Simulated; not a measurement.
All numbers below come from DFT PBE, scalar-relativistic, plane waves, PAW. Settings: cutoff 420 eV, Γ-centred meshes spaced at most about 0.3 Å⁻¹ (2π included), Gaussian smearing. No spin polarisation in the final relaxations.

These are static total energies at zero pressure.

Two relaxed structures of GaB3As4:

1.

```cif
data_structure
_symmetry_space_group_name_H-M 'P-4m2'
_symmetry_Int_Tables_number 115
_cell_length_a 3.5341
_cell_length_b 3.5341
_cell_length_c 10.2730
_cell_angle_alpha 90.000
_cell_angle_beta 90.000
_cell_angle_gamma 90.000
_cell_volume 128.30
loop_
_atom_site_label
_atom_site_type_symbol
_atom_site_symmetry_multiplicity
_atom_site_Wyckoff_symbol
_atom_site_fract_x
_atom_site_fract_y
_atom_site_fract_z
_atom_site_occupancy
Ga1 Ga 1 a 0.00000 0.00000 0.00000 1
B1 B 2 f 0.50000 0.50000 0.26978 1
B2 B 1 d 0.00000 0.00000 0.50000 1
As1 As 2 g 0.50000 0.00000 0.15641 1
As2 As 2 g 0.00000 0.50000 0.38505 1
```

2.

```cif
data_structure
_symmetry_space_group_name_H-M 'P-43m'
_symmetry_Int_Tables_number 215
_cell_length_a 5.0559
_cell_length_b 5.0559
_cell_length_c 5.0559
_cell_angle_alpha 90.000
_cell_angle_beta 90.000
_cell_angle_gamma 90.000
_cell_volume 129.24
loop_
_atom_site_label
_atom_site_type_symbol
_atom_site_symmetry_multiplicity
_atom_site_Wyckoff_symbol
_atom_site_fract_x
_atom_site_fract_y
_atom_site_fract_z
_atom_site_occupancy
Ga1 Ga 1 b 0.50000 0.50000 0.50000 1
B1 B 3 d 0.50000 0.00000 0.00000 1
As1 As 4 e 0.76643 0.23357 0.76643 1
```

**Question.** Which would you expect to be lower, and how large is the difference?

**Answer.** Cell 1 is lower, by 48 meV/atom. Cell 1 has Ga and B ordered on zinc blende sites, space group P-4m2 (No. 115), 16.0 Å³/atom and a gap of 0.49 eV on its mesh; cell 2 has Ga and B ordered on zinc blende sites, space group P-43m (No. 215), 16.2 Å³/atom and a gap of 0.47 eV. In cell 1, Ga has 4 As at 2.39 Å; B on a site of symmetry 2mm is surrounded by 4 As at 2.12–2.13 Å; around As on its first site lie 2 B at 2.12 Å and 2 Ga at 2.39 Å; 2 more sites not described. In cell 2, around Ga lie 4 As at 2.33 Å; B has 4 As at 2.15 Å; around As lie 3 B at 2.15 Å and 1 Ga at 2.33 Å. Both come from invented guesses.

Kohn–Sham gaps at this level usually fall short of measured ones. Cells relaxed within their symmetry can be saddle points.

Cost: of two of the runs behind this (PBE cell relaxation; inputs of 8 atoms), the shorter took 87 s of wall time and the longer 2.8 min, on one thread of Arm Neoverse V1. Launch command: `dft run input.yaml --threads 1 --pin off --max-ram 2560MiB --backend cpu --events-out ev --progress --plain --runs-dir out`. The hosts were shared with other jobs. The program was a development build.
